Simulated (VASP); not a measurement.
**CoSi2: relaxation of the atoms with PBE**

The system is CoSi2, a slab with vacuum.

```
CELL_PARAMETERS angstrom
3.84030 0.00000 0.00000
-1.92015 3.32579 0.00000
0.00000 0.00000 17.63200
ATOMIC_POSITIONS crystal
Si 0.66667 0.33333 0.36865
Si 0.33333 0.66667 0.45622
Si 0.00000 0.00000 0.54378
Si 0.66667 0.33333 0.63135
Co 0.00000 0.00000 0.41243
Co 0.33333 0.66667 0.58757
```

The cell was built by a generator and needn't be a form met in nature.

```
Program                : VASP 6.6.1
Task                   : relaxation of the atoms
Functional             : PBE
Potentials or basis    : VASP PAW PBE potentials, release 64 (Si, Co)
Cutoff                 : 520 eV
k mesh                 : 13 × 13 × 1
Occupations            : methfessel-paxton, width 0.1 eV
Spin                   : no spin polarisation
Further INCAR settings : ALGO = Normal; EDIFF = 1e-07; IBRION = 2; EDIFFG = -0.01; NSW = 60
```

```json
{
  "Energy gained by relaxing": "20.9 meV/atom",
  "Ionic steps": "7",
  "Largest force after relaxing": "0.006 eV/Å",
  "Band gap on the k mesh": "none (metal or under the smearing width)"
}
```

Forces in eV/Å, atoms in the order of the input:
```
Si   0.000  0.000 -0.002
Si   0.000  0.000 -0.006
Si   0.000  0.000  0.006
Si   0.000  0.000  0.002
Co   0.000  0.000  0.000
Co   0.000  0.000  0.000
```

Step by step:
```tsv
step	energy change (eV)	largest force (eV/Å)	pressure (GPa)
1	0.0000	0.8302	-2.92
2	-0.0664	0.5712	-2.74
3	-0.0881	0.4046	-2.53
4	-0.1099	0.2878	-2.17
5	-0.1249	0.0587	-1.52
6	-0.1252	0.0162	-1.54
7	-0.1253	0.0057	-1.53
```

Final structure:
```cif
data_structure
_symmetry_space_group_name_H-M 'P 1'
_symmetry_Int_Tables_number 1
_cell_length_a 3.8403
_cell_length_b 3.8403
_cell_length_c 17.6320
_cell_angle_alpha 90.000
_cell_angle_beta 90.000
_cell_angle_gamma 120.000
_cell_volume 225.20
loop_
_atom_site_label
_atom_site_type_symbol
_atom_site_fract_x
_atom_site_fract_y
_atom_site_fract_z
_atom_site_occupancy
Si1 Si 0.66667 0.33333 0.37655 1
Si2 Si 0.33333 0.66667 0.45634 1
Si3 Si 0.00000 0.00000 0.54366 1
Si4 Si 0.66667 0.33333 0.62345 1
Co1 Co 0.00000 0.00000 0.41301 1
Co2 Co 0.33333 0.66667 0.58699 1
```

Levels at points of the mesh, in eV from the Fermi level:
```tsv
k point	band 15	band 16	band 17	band 18	band 19	band 20
(0.00, 0.00, 0.00)	0.89	0.89	2.17	2.46	2.59	2.67
```

It took 6.6 min on 1 thread of Intel(R) Xeon(R) 6975P-C (Granite Rapids) (shared host), peak memory 0.41 GiB.

Spin polarisation is off, so any magnetic state and its effect on volume and gap are missing.
